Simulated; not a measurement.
# Trial structures of Cd4Sb2O: starts and ends

These are results of DFT PBE, scalar-relativistic, plane waves, PAW, not measurements. All cells share a 420 eV cutoff and Γ-centred k meshes spaced about 0.3 Å⁻¹ or finer (0.25 for metals, 2π included). No spin polarisation in the final relaxations.

Each guess was relaxed in cell and atoms at zero pressure, within the symmetry of its start. These are static total energies at zero pressure. Coordination counts Cd or Sb atoms around O (for each partner element, those within 1.25 times its shortest distance or 1.15 times the sum of covalent radii, where it is the nearest in units of that sum or under 1.3).

| guess | made from | start group | V start (Å³/atom) | end group | V end (Å³/atom) | coordination at the end | gap on mesh (eV) | E over the lowest end (meV/atom) |
| --- | --- | --- | --- | --- | --- | --- | --- | --- |
| 1 | a cell proposed by chemical analogy | I4/mmm | 22.5 | I4/mmm | 24.5 | O 4 | 0 | 0 |
| 2 | a cell proposed by chemical analogy | I4/mmm | 22.5 | I4/mmm | 23.7 | O 6 | 0 | 21 |
| 3 | MnBi2Te4 type | R-3m | 24.9 | ? | ? | ? | ? | ? |
| 4 | NaNb2Se4 type | P3m1 | 23.2 | P3m1 | 22.7 | O 6 | 0 | 50 |
| 5 | YTi2Ga4 type | I4/mmm | 22.9 | I4/mmm | 24.6 | O 4 | 0 | 69 |

Guess 3 as it starts:

```cif
data_structure
_symmetry_space_group_name_H-M 'P 1'
_symmetry_Int_Tables_number 1
_cell_length_a 12.7401
_cell_length_b 12.7401
_cell_length_c 12.7401
_cell_angle_alpha 18.090
_cell_angle_beta 18.090
_cell_angle_gamma 18.090
_cell_volume 174.09
loop_
_atom_site_label
_atom_site_type_symbol
_atom_site_fract_x
_atom_site_fract_y
_atom_site_fract_z
_atom_site_occupancy
Cd1 Cd 0.86704 0.86704 0.86704 1
Cd2 Cd 0.13296 0.13296 0.13296 1
Cd3 Cd 0.70398 0.70398 0.70398 1
Cd4 Cd 0.29602 0.29602 0.29602 1
Sb1 Sb 0.57669 0.57669 0.57669 1
Sb2 Sb 0.42331 0.42331 0.42331 1
O1 O 0.00000 0.00000 0.00000 1
```

**Question.** Fill in the missing row: what does this guess relax into, and where does it rank?

**Answer.** It ends in space group R-3m (No. 166), with a = 3.580 Å, c = 42.421 Å, 22.4 Å³/atom and no gap. It lies 16 meV/atom over the lowest end, above guess 1 and within the noise of guess 2. Counting Cd or Sb atoms around O, this end has O 6 and the lowest (guess 1) has O 4.

```
CELL_PARAMETERS angstrom
1.78983 1.03336 14.14049
-1.78983 1.03336 14.14049
0.00000 -2.06671 14.14049
ATOMIC_POSITIONS crystal
Cd 0.85889 0.85889 0.85889
Cd 0.14111 0.14111 0.14111
Cd 0.69730 0.69730 0.69730
Cd 0.30270 0.30270 0.30270
Sb 0.58092 0.58092 0.58092
Sb 0.41908 0.41908 0.41908
O 0.00000 0.00000 0.00000
```

The zero of energy is the elements' standard structures at the same level (O₂ as a molecule); no fitted shifts are applied.

**Question.** Is the lowest end bound against the elements?

**Answer.** Yes: its formation energy is −0.19 eV/atom. It lies below the elements, which doesn't yet make it stable against other compounds or structures.

The k mesh leaves some 4 meV/atom of noise in the energy of each metallic cell. These runs have no spin–orbit coupling, which can matter for Sb. Cells relaxed within their symmetry can be saddle points. A lower structure may well exist outside this small set. Some candidate types were left out of the draw beforehand, so a known form may be missing.

Cost: 10 of the runs behind this (PBE cell relaxation; inputs of 7 atoms) took 42 s to 14 min of wall time each (median 2 min), on one thread of Arm Neoverse V2. Launch command: `dft run input.yaml --threads 1 --pin off --max-ram 2560MiB --backend cpu --events-out ev --progress --plain --runs-dir out`. The hosts were shared, so the times are rough. The program was a development build.
